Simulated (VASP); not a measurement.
The system is AlCl.

```
Al Cl
1.0
     0.00000    2.84863    2.84863
     2.84863    0.00000    2.84863
     2.84863    2.84863    0.00000
Al Cl
1 1
Direct
  0.50000 0.50000 0.50000
  0.00000 0.00000 0.00000
```

The cell was built by a generator and needn't be a form met in nature.

| Property | Result |
| --- | --- |
| Program | VASP 6.6.1 |
| Task | relaxation of cell and atoms |
| Functional | optB88-vdW |
| Potentials or basis | VASP PAW PBE potentials, release 64 (Al, Cl) |
| Cutoff | 600 eV |
| k mesh | 8 × 8 × 8 |
| Occupations | fermi-dirac, width 0.05 eV |
| Spin | no spin polarisation |

At the start: pressure 6.2 GPa; volume 23.12 Å³/atom.

Q: Where does the relaxation end?

A: Over 5 steps the energy falls by 87.7 meV/atom and the volume is 28.31 Å³/atom (+22.5 %); space group Fm-3m (No. 225, to 0.05 Å).

The path:
```csv
step,energy change (eV),largest force (eV/Å),pressure (GPa),volume (Å³)
1,0.0000,0.0000,6.21,46.23
2,-0.1519,0.0000,1.94,52.49
3,-0.1687,0.0000,-0.84,59.09
4,-0.1754,0.0000,-0.09,56.87
5,-0.1755,0.0000,0.00,56.62
```

Final structure:
```xyz
2
Lattice="0.0000 3.0478 3.0478 3.0478 0.0000 3.0478 3.0478 3.0478 0.0000" Properties=species:S:1:pos:R:3 pbc="T T T"
Al    3.0478    3.0478    3.0478
Cl    0.0000    0.0000    0.0000
```

Caveat: the volume moved by over 15 % at a fixed basis, so the end points are rough; the PAW data sets were made with another functional, which shifts forces and pressure a little.

Cost: the optB88-vdW cell relaxation behind this (2 atoms in its input) took 1.7 min on one MPI rank of Intel Xeon 6975P-C (Granite Rapids). Command: `mpirun -np 1 vasp_std > vasp.out`. The host was shared with other jobs.
